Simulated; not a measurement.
# ThPt2Si2 (ThCr2Si2 type): zero-pressure volume and bulk modulus with PBEsol + D3(BJ)

The task here is to estimate one member of a computed series from the others.

Computed with an electronic-structure code (DFT PBEsol + D3(BJ), scalar-relativistic, plane waves, PAW, unless a step's input says otherwise).

7 further runs of the same task are left out: 7 set aside as unsound or not needed.

### Starting point

It takes space group I4/mmm (No. 139, tetragonal). The conventional cell has a = 4.224 Å, b = 4.224 Å, c = 9.931 Å, α = 90.00°, β = 90.00°, γ = 90.00°. Th (site symmetry 4/mmm) is surrounded by 8 Si at 3.21 Å and 8 Pt at 3.26 Å. Around Pt (site symmetry -4m2) lie 4 Si at 2.48 Å. Around Si (site symmetry 4mm) lie 1 Si at 2.35 Å and 4 Pt at 2.48 Å and 4 Th at 3.21 Å.

Structure file:

```cif
data_structure
_symmetry_space_group_name_H-M 'I4/mmm'
_symmetry_Int_Tables_number 139
_cell_length_a 4.2237
_cell_length_b 4.2237
_cell_length_c 9.9306
_cell_angle_alpha 90.000
_cell_angle_beta 90.000
_cell_angle_gamma 90.000
_cell_volume 177.16
loop_
_atom_site_label
_atom_site_type_symbol
_atom_site_symmetry_multiplicity
_atom_site_Wyckoff_symbol
_atom_site_fract_x
_atom_site_fract_y
_atom_site_fract_z
_atom_site_occupancy
Th1 Th 2 a 0.00000 0.00000 0.00000 1
Pt1 Pt 4 d 0.00000 0.50000 0.25000 1
Si1 Si 4 e 0.00000 0.00000 0.38153 1
```

At PBE, an earlier run found 4.10 GPa for this cell of 17.716 Å³/atom (8×8×8 mesh), metallic. The cell is compressed at this level.

The first run:

File input.yaml:

```yaml
crystal:
  lattice:
    - [-2.1118261684, 2.1118261684, 4.9653182904]
    - [2.1118261684, -2.1118261684, 4.9653182904]
    - [2.1118261684, 2.1118261684, -4.9653182904]
  atoms:
    - { symbol: Th, position: [0.0, 0.0, 0.0] }
    - { symbol: Pt, position: [0.75, 0.25, 0.5] }
    - { symbol: Pt, position: [0.25, 0.75, 0.5] }
    - { symbol: Si, position: [0.3815277143, 0.3815277143, 0.0] }
    - { symbol: Si, position: [0.6184722857, 0.6184722857, 0.0] }
basis:
  ecutwfc: 420
  ecutrho_ratio: 4
kpoints:
  mp_grid: { grid: [8, 8, 8] }
hamiltonian:
  xc: pbesol
  dispersion: d3bj
scf:
  occupations: { method: gaussian, width: 0.05 }
output:
  forces: true
  stress: true
  eigenvalues: true
relax:
  f_tol: 0.02
  max_steps: 40
  cell: { stress_tol: 0.2, fix: [volume] }
```

Run with:

```bash
> dft run input.yaml --threads 8 --pin off --max-ram 12288MiB --backend cpu --events-out ev --progress --plain --runs-dir out
```

Steps of the session up to this table: At the given cell; Stepping to 16.956 Å³/atom; Stepping to 17.073 Å³/atom; Volume × 1.02 of the new zero; Volume × 1.04 of the new zero; Volume × 1.06 of the new zero; Volume × 1.08 of the new zero.

One table of the session follows, with a row left open; its other results are not shown here.

It belongs to the step «Energy and pressure against volume». 

| volume (Å³/atom) | energy (meV/atom) | pressure (GPa) |
| --- | --- | --- |
| 17.073 | 0.00 | 0.02 |
| 17.414 | 3.74 | -3.55 |
| 17.756 | 14.83 | -6.78 |
| 18.097 | ? | ? |
| 18.438 | 55.40 | -11.91 |

**Question.** Estimate the row for volume (Å³/atom) = 18.097.

Worked estimate for «energy (meV/atom)». A straight line through the neighbours (17.756, 14.83) and (18.438, 55.40) gives 14.83 + (55.40 − 14.83) × (18.097 − 17.756) / (18.438 − 17.756) = 35.12; a parabola fitted to 3 rows on both sides gives 32.04.

As computed: energy (meV/atom): 32.48; pressure (GPa): -9.57. In «energy (meV/atom)» the line misses by +2.64 and the parabola by -0.44.

Time and hardware: 8 of the runs behind this (inputs of 5 atoms) took 6.5 to 10 s of wall time each (median 7.1 s), on 8 threads of Arm Neoverse V1. Among them: PBE fixed-volume relaxation, 10 s. The hosts were shared, and the program was a development build.
